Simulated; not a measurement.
**Is this BeH2 structure a true minimum?**

The structure comes from a generated guess, relaxed at this level; another structure or a mixture of phases may lie lower.

The calculation used an electronic-structure code, DFT PBE, scalar-relativistic, plane waves, PAW. Settings: cutoff 420 eV, Γ-centred mesh 6×6×4 on the computed 24-atom cell, Gaussian smearing of 0.02 eV; no spin polarisation.

The cell below (24 atoms, space group Ccce (No. 68)) is relaxed within its symmetry.

```xyz
24
Lattice="3.4774 -3.6979 0.0000 3.4774 3.6979 0.0000 0.0000 0.0000 9.6427" Properties=species:S:1:pos:R:3 pbc="T T T"
Be    4.8293   -0.4700    8.4970
Be    2.1255   -0.4700    1.1457
Be    5.6030   -0.4700    3.6757
Be    1.3519   -0.4700    5.9670
Be    1.3519    0.4700    3.6757
Be    5.6030    0.4700    5.9670
Be    2.1255    0.4700    8.4970
Be    4.8293    0.4700    1.1457
H     5.2162    0.0000    7.2320
H     3.4774    0.0000    8.4835
H     1.7387    1.8489    8.4649
H     5.5725    0.0000    0.0000
H     1.7387    0.0000    2.4107
H     1.3824    0.0000    0.0000
H     1.7387   -1.8489    1.1778
H     3.4774    0.0000    1.1592
H     1.7387    1.8489    3.6436
H     0.0000    0.0000    3.6621
H     4.8598    0.0000    4.8214
H     5.2162    0.0000    2.4107
H     2.0951    0.0000    4.8214
H     0.0000    0.0000    5.9806
H     1.7387   -1.8489    5.9991
H     1.7387    0.0000    7.2320
```

For the test it was strained at random (σ = 1.5 % a component), the atoms were moved at random (σ = 0.05 Å), and all was relaxed again on a coarse 4×4×2 mesh (in the run’s order of axes) with 0.10 eV smearing, with no symmetry imposed.

Question: Does it come back?

Answer: It doesn't return. The energy falls by 44 meV/atom on that mesh, the volume changes by -22.4 %, and the end has space group Cc (No. 9) at a loose tolerance. Relaxed again on a 6×6×4 mesh with 0.02 eV smearing, the new structure lies 44 meV/atom below the first (mesh in the axes of the run's cell; the cell below is made exact in the group named). Space group Cc (No. 9), monoclinic, a = 6.781 Å, b = 6.622 Å, c = 8.519 Å, β = 90.7°. Be on its first site is surrounded by 4 H at 1.44–1.45 Å; Be on its second site is surrounded by 4 H at 1.43–1.48 Å; Be on its third site is surrounded by 4 H at 1.40–1.45 Å; H on its first site is surrounded by 2 Be at 1.42–1.44 Å; 8 more sites not described.

```
Be H
1.0
     3.39028   -3.31108    0.00000
     3.39028    3.31108    0.00000
    -0.10192    0.00000    8.51836
Be H
8 16
Direct
  0.08727 0.25377 0.84070
  0.83859 0.56772 0.15601
  0.25377 0.08727 0.34070
  0.56772 0.83859 0.65601
  0.76598 0.82822 0.40476
  0.33258 0.34083 0.59468
  0.82822 0.76598 0.90476
  0.34083 0.33258 0.09468
  0.08228 0.26194 0.67216
  0.87487 0.46477 0.87867
  0.04533 0.95738 0.87160
  0.34667 0.29854 0.92497
  0.82452 0.57558 0.32340
  0.75109 0.81206 0.06783
  0.64296 0.34312 0.12790
  0.14857 0.55727 0.13749
  0.95738 0.04533 0.37160
  0.46477 0.87487 0.37867
  0.29854 0.34667 0.42497
  0.26194 0.08228 0.17216
  0.81206 0.75109 0.56783
  0.55727 0.14857 0.63749
  0.34312 0.64296 0.62790
  0.57558 0.82452 0.82340
```

Wall-clock times with 24 atoms in the input, where recorded: PBE single point, 7.6 s; PBE cell relaxation (3 runs), 71 s to 5.4 min each. They ran on one thread of Arm Neoverse V1. Launch command: `dft run input.yaml --threads 1 --pin off --max-ram 2560MiB --backend cpu --events-out ev --progress --plain --runs-dir out`. This isn't a like-for-like benchmark. The hosts were shared, so the times are rough. The program was a development build.
